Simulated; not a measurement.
# LuHg (CsCl type): zero-pressure volume and bulk modulus with r²SCAN + rVV10

The task here is to estimate one member of a computed series from the others.

Program: an electronic-structure code. Level of theory: DFT r²SCAN + rVV10, scalar-relativistic, plane waves, PAW. These are calculated values, not measurements.

### The starting structure

It takes space group Pm-3m (No. 221, cubic). Conventional cell: a = 3.607 Å, b = 3.607 Å, c = 3.607 Å, α = 90.00°, β = 90.00°, γ = 90.00°. Lu (site symmetry m-3m) has 8 Hg at 3.12 Å as nearest neighbours. Around Hg (site symmetry m-3m) lie 8 Lu at 3.12 Å.

Coordinates:

```cif
data_structure
_symmetry_space_group_name_H-M 'P 1'
_symmetry_Int_Tables_number 1
_cell_length_a 3.6070
_cell_length_b 3.6070
_cell_length_c 3.6070
_cell_angle_alpha 90.000
_cell_angle_beta 90.000
_cell_angle_gamma 90.000
_cell_volume 46.93
loop_
_atom_site_label
_atom_site_type_symbol
_atom_site_fract_x
_atom_site_fract_y
_atom_site_fract_z
_atom_site_occupancy
Lu1 Lu 0.00000 0.00000 0.00000 1
Hg1 Hg 0.50000 0.50000 0.50000 1
```

At PBE, an earlier run found 2.94 GPa for this cell of 23.464 Å³/atom (8×8×8 mesh), no gap.

Set-up of the first run:

input.yaml reads:

```yaml
crystal:
  lattice:
    - [3.6069977059, 0.0, 0.0]
    - [0.0, 3.6069977059, 0.0]
    - [0.0, 0.0, 3.6069977059]
  atoms:
    - { symbol: Lu, position: [0.0, 0.0, 0.0] }
    - { symbol: Hg, position: [0.5, 0.5, 0.5] }
basis:
  ecutwfc: 500
  ecutrho_ratio: 4
kpoints:
  mp_grid: { grid: [8, 8, 8] }
hamiltonian:
  xc: r2scan
  dispersion: rvv10
scf:
  occupations: { method: gaussian, width: 0.05 }
output:
  forces: true
  stress: true
  eigenvalues: true
```

Command:

```
$ dft run input.yaml --threads 4 --pin off --max-ram 6144MiB --backend cpu --events-out ev --progress --plain --runs-dir out
```

Steps of the session up to this table: At the given cell; Stepping to 23.343 Å³/atom; Stepping to 23.248 Å³/atom; Volume × 0.98 of the new zero; Volume × 1.02 of the new zero; Volume × 0.96 of the new zero; Volume × 1.04 of the new zero.

One table of the session follows, with a row left open; its other results are not shown here.

It belongs to the step «Energy and pressure against volume». 

| volume (Å³/atom) | energy (meV/atom) | pressure (GPa) |
| --- | --- | --- |
| 22.318 | 10.69 | 3.87 |
| 22.783 | 2.54 | 1.82 |
| 23.248 | 0.00 | 0.00 |
| 23.713 | ? | ? |
| 24.178 | 9.37 | -3.05 |

**Question.** Estimate the row for volume (Å³/atom) = 23.713.

Worked estimate for «energy (meV/atom)». A straight line through the neighbours (23.248, 0.00) and (24.178, 9.37) gives 0.00 + (9.37 − 0.00) × (23.713 − 23.248) / (24.178 − 23.248) = 4.68; a parabola fitted to 3 rows on both sides gives 2.28.

The run gave: energy (meV/atom): 2.48; pressure (GPa): -1.62. In «energy (meV/atom)» the line misses by +2.20 and the parabola by -0.20.

Run times: 8 of the runs behind this (inputs of 2 atoms) took 1.3 to 2.4 s of wall time each (median 2.3 s), on 4 threads of Arm Neoverse V2. Of these: PBE single point, 1.3 s. The hosts were shared with other jobs. The program was a development build.
